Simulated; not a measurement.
## Ge: pressure and energy change per atom against volume scale

Plane-wave DFT, scalar-relativistic PAW made under PBE with cores redone for the functional, no dispersion; the given relaxed cell is scaled uniformly, energy at zero smearing counts from the unscaled cell, pressure at the given Fermi-Dirac smearing is positive in compression. The results are calculated, by an electronic-structure code.

The cell before it is scaled or strained (space group P6_3/mmc, No. 194):
```
CELL_PARAMETERS angstrom
3.02190 0.00000 0.00000
-1.51090 2.61700 0.00000
0.00000 0.00000 9.87750
ATOMIC_POSITIONS crystal
Ge 0.00000 0.00000 0.00000
Ge 0.00000 0.00000 0.50000
Ge 0.33333 0.66667 0.25000
Ge 0.66667 0.33333 0.75000
```

Settings of every row: spin polarised no; functional PBE; wave cutoff 420 eV; smearing width 0.1 eV; k mesh 16x16x5.

Atom starting moment: 0 on all atoms.

Limits: the cell comes from a prototype or a list of computed structures and needn't be the stable phase.

| row | volume scale | V (Å³/atom) | pressure (GPa) | energy change per atom (meV) |
| --- | --- | --- | --- | --- |
| 1 | 0.88 | 17.185 | 10.33 | 65.05 |
| 2 | 0.92 | 17.966 | 6.04 | 26.02 |
| 3 | 0.96 | 18.747 | 2.62 | 5.61 |
| 4 | 1.04 | 20.31 | -2.33 | 6.3 |
| 5 | 1.08 | 21.091 | ? | ? |
| 6 | 1.12 | 21.872 | -5.58 | 46.04 |

Question: what pressure and energy change per atom should row 5 give?

Worked fit of pressure. Take u = (V_r/V)^(2/3) − 1 with V_r = 18.747 Å³ an atom, which is twice the finite (Eulerian) strain; such expansions in the strain, on which the Birch-Murnaghan equation of state is built, carry the rest volume and the bulk modulus. The shown rows have u = 0.05971, 0.02877, 0, -0.05199, -0.09768. Least squares give pressure = 2.643 + 111.42 × u + 281.3 × u² GPa; a straight line predicts inner rows, each left out in turn, worse (root mean square 0.79 against 0.076 GPa). The rows lie off it by 0.03, -0.04, -0.02, 0.06, -0.02 (root mean square 0.037 GPa). The withheld row has u = -0.07554, so the fit gives 2.643 + 111.42 × (-0.07554) + 281.3 × (-0.07554)² = -4.17 GPa.

The calculation gave -4.12 GPa. The fit lies 0.05 GPa (1.2 % of the value, 0.31 % of the column's range) below it; its largest miss of a shown row is 0.06 GPa.

Worked fit of energy change per atom. Take u = (V_r/V)^(2/3) − 1 with V_r = 18.747 Å³ an atom, which is twice the finite (Eulerian) strain; such expansions in the strain, on which the Birch-Murnaghan equation of state is built, carry the rest volume and the bulk modulus. The shown rows have u = 0.05971, 0.02877, 0, -0.05199, -0.09768. Least squares give energy change per atom = 5.693 + 458.06 × u + 8930.6 × u² meV; a straight line predicts inner rows, each left out in turn, worse (root mean square 25 against 0.38 meV). The rows lie off it by 0.17, -0.24, -0.08, 0.28, -0.12 (root mean square 0.19 meV). The withheld row has u = -0.07554, so the fit gives 5.693 + 458.06 × (-0.07554) + 8930.6 × (-0.07554)² = 22.05 meV.

The calculation gave 22.25 meV. The fit lies 0.20 meV (0.34 % of the column's range) below it; its largest miss of a shown row is 0.28 meV.

Run times: 7 timed runs behind this (PBE equation of state; inputs of 4 atoms) needed 18 to 22 s of wall time each (median 20 s), on one thread (processor not recorded). The program was a development build.
